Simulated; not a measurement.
input.yaml

```yaml
crystal:
  lattice:
    - [0.0, 1.9154171, 1.9154171]
    - [1.9154171, 0.0, 1.9154171]
    - [1.9154171, 1.9154171, 0.0]
  atoms:
    - { symbol: Ru, position: [0.0, 0.0, 0.0] }
hamiltonian:
  xc: rpbe
  pseudopotentials:
    kind: paw
    paw:
      Ru: "pseudopotentials/Ru.paw"
basis:
  ecutwfc: 420
  fft_grid_basis: typed
kpoints:
  mp_grid: { grid: [23, 23, 23], shift: [0, 0, 0] }
magnetization:
  spin_polarized: false
scf:
  occupations: { method: fermi_dirac, width: 0.1 }
```

and its output:

```
Engine: dft, x86_64-unknown-linux-gnu
Pseudopotentials: kind: paw
Pseudopotential: Ru, paw, valence charge 16, recommended cutoff 420 eV (normal) 
Functional definition: RPBE
  parameter kappa = 0.804
  parameter beta = 0.06672455060314922
  exchange = rpbe_x(kappa = kappa, mu = beta*pi^2/3)
  correlation = pbe_c(beta = beta)
Crystal: 1 atoms, lattice volume = 14.055 Å³
Basis set: ecut = 420 eV, 283 PW (Γ)
Bands: 12, of which v1, the nominal top of the filled ones, is band 8 counted from 1 (7 counted from 0)
Symmetry: 48 space group operations
Space group: Fm-3m (ITA 225), of the structure as read, at distance tolerance 2.4e-5 Å
k-points: 364 of 12167
Non-local potential: Ru, projectors of the file, l = 0: 3, l = 1: 2, l = 2: 2, l = 3: 1
PAW form: soft (Blöchl's): semilocal exchange-correlation on the pseudo side does not see the compensation charge
PAW frozen core: Ru, regenerated for the run's functional, and the local potential with it (the file was generated under x = pbe(κ = 0.804, μ = 0.2195149727645171), c = pbe(β = 0.06672455060314922))
PAW one-centre angular grid: Ru, 590 points (default); XC on 64 Gauss nodes
Initial density: superposition of atomic densities (neutral atoms: chi_scale 0, normalization atom), corrected by the library's trained network
Initial wavefunctions: pseudopotential atomic-orbital guess
Functional: x = rpbe, c = pbe(β = 0.06672455060314922)
SCF iter   1: F=—  HF=-5885.886872 eV  |F-HF|=—  |Δ(HF+E_count)|=         —  Δρ=7.13e-3  dr2=2.78e-3  ethr=1.77e-3  ⟨swp⟩=5.0  Hψ=24516  notcnv=0
SCF iter   2: F=—  HF=-5885.886394 eV  |F-HF|=—  |Δ(HF+E_count)|=   4.78e-4  Δρ=3.37e-3  dr2=3.90e-4  ethr=1.74e-5  ⟨swp⟩=2.4  Hψ=9696  notcnv=0
SCF iter   3: F=—  HF=-5885.886471 eV  |F-HF|=—  |Δ(HF+E_count)|=   7.71e-5  Δρ=1.53e-3  dr2=6.97e-5  ethr=2.44e-6  ⟨swp⟩=2.7  Hψ=6864  notcnv=0
SCF iter   4: F=—  HF=-5885.886520 eV  |F-HF|=—  |Δ(HF+E_count)|=   4.91e-5  Δρ=9.27e-5  dr2=5.99e-7  ethr=4.35e-7  ⟨swp⟩=2.5  Hψ=5875  notcnv=0
iter 5 did not close the SCF: its close was put off for the readings that it lacked (scf_convergence_deferred on its scf_iter line)
SCF iter   5: F=-5885.886521 eV  HF=-5885.886521 eV  |F-HF|=1.75e-8  |Δ(HF+E_count)|=   3.98e-7  Δρ=1.92e-5  dr2=3.86e-8  ethr=3.74e-9  ⟨swp⟩=2.3  Hψ=7082  notcnv=0
SCF iter   6: F=-5885.886521 eV  HF=-5885.886521 eV  |F-HF|=2.81e-9  |Δ(HF+E_count)|=   1.72e-9  Δρ=6.51e-6  dr2=4.74e-9  ethr=2.41e-10  ⟨swp⟩=1.0  Hψ=12692  notcnv=0
SCF 1 converged in 6 iterations: F = -5885.886521 eV  dr2 = 4.74e-9
SCF converged after 6 iterations
Free energy (F): -5885.886521 eV
Harris-Foulkes:  -5885.886521 eV  (|F-HF|=2.81e-9)
Internal energy: -5885.848855 eV  (E = F + TS)
E sigma→0 (E₀):  -5885.867688 eV
Entropy (-TS):   -0.037666 eV (-37.666 meV/atom)
Fermi energy:    22.547391 eV
--- Per-component energies (eV) ---
  E_band       = -65.506150
  E_kinetic    = 513.289952
  E_local      = -1292.770398  (includes V_loc(G=0)·N_el)
  E_nonlocal   = 342.193783
  E_hartree    = 415.712734
  E_xc         = -190.382543
  E_vxc        = -238.718535  (∫ρ·V_xc dr)
  E_paw        = -3467.846972  (= ΣΔE_a)
  E_vpaw       = -220.929001  (= ΣTr[D̂ρ^β])
  E_aug_tail   = -0.000169  (compensation charges beyond the density's cutoff)
  E_ewald      = -2205.945044
  E_core_change = -0.100197  (= ΣΔE_core)
  E_smearing   = -0.037666  (= −TS)
  E_closure    = 0.000000  (closes the sum)
  Σ components = -5885.886521   (vs F -5885.886521, Δ=0.00e0)
```

Timing: the run behind this took 1.3 s on 2 threads of Intel Xeon Platinum 8375C (Ice Lake). The host was shared, so the time is rough. The program was a development build.
